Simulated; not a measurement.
All numbers below come from DFT PBE, scalar-relativistic, plane waves, PAW. Settings: cutoff 420 eV, Γ-centred meshes spaced at most about 0.3 Å⁻¹, and about 0.25 Å⁻¹ or finer for metals (2π included), Gaussian smearing. No spin polarisation.

These are static total energies at zero pressure.

Compare these two cells of Cd3Te, each relaxed at this level.

A.

```
Cd Te
1.0
     0.00000    3.77351    3.77351
     3.77351    0.00000    3.77351
     3.77351    3.77351    0.00000
Cd Te
3 1
Direct
  0.50000 0.50000 0.50000
  0.25000 0.25000 0.25000
  0.75000 0.75000 0.75000
  0.00000 0.00000 0.00000
```

B.

```
Cd Te
1.0
     5.99880    0.00000    0.00000
     0.00000    5.99880    0.00000
     0.00000    0.00000    5.99880
Cd Te
6 2
Direct
  0.00000 0.50000 0.25000
  0.00000 0.50000 0.75000
  0.25000 0.00000 0.50000
  0.75000 0.00000 0.50000
  0.50000 0.75000 0.00000
  0.50000 0.25000 0.00000
  0.00000 0.00000 0.00000
  0.50000 0.50000 0.50000
```

Question: Which form is favoured at zero pressure, and by what margin per atom?

Answer: A is lower, by 36 meV/atom. A has the BiF3 (D0_3) type, space group Fm-3m (No. 225), 26.9 Å³/atom and no gap on its mesh; B has the A15 type, space group Pm-3n (No. 223), 27.0 Å³/atom and no gap. Counting Cd atoms around Te (those within 1.25 times the shortest such distance or 1.15 times the sum of covalent radii, 1.27 where that leaves under three; a plus sign parts nearer from farther groups; the shortest distance is added where it exceeds 1.18 times the sum of covalent radii), A has Te 8+6 and B has Te 12 from 3.4 Å. Even the lower one lies +0.07 eV/atom against the reference forms of the elements (uncorrected), so neither is stable at this level. Both come from invented guesses. The lowest form computed isn't among them: it has space group R-3c (No. 167), 27.8 Å³/atom and lies 100 meV/atom below the best shown.

Spin–orbit coupling, which can matter for Te, is left out. Cells relaxed within their symmetry can be saddle points. Some types were kept out of the candidates beforehand, so the set may lack a known form.
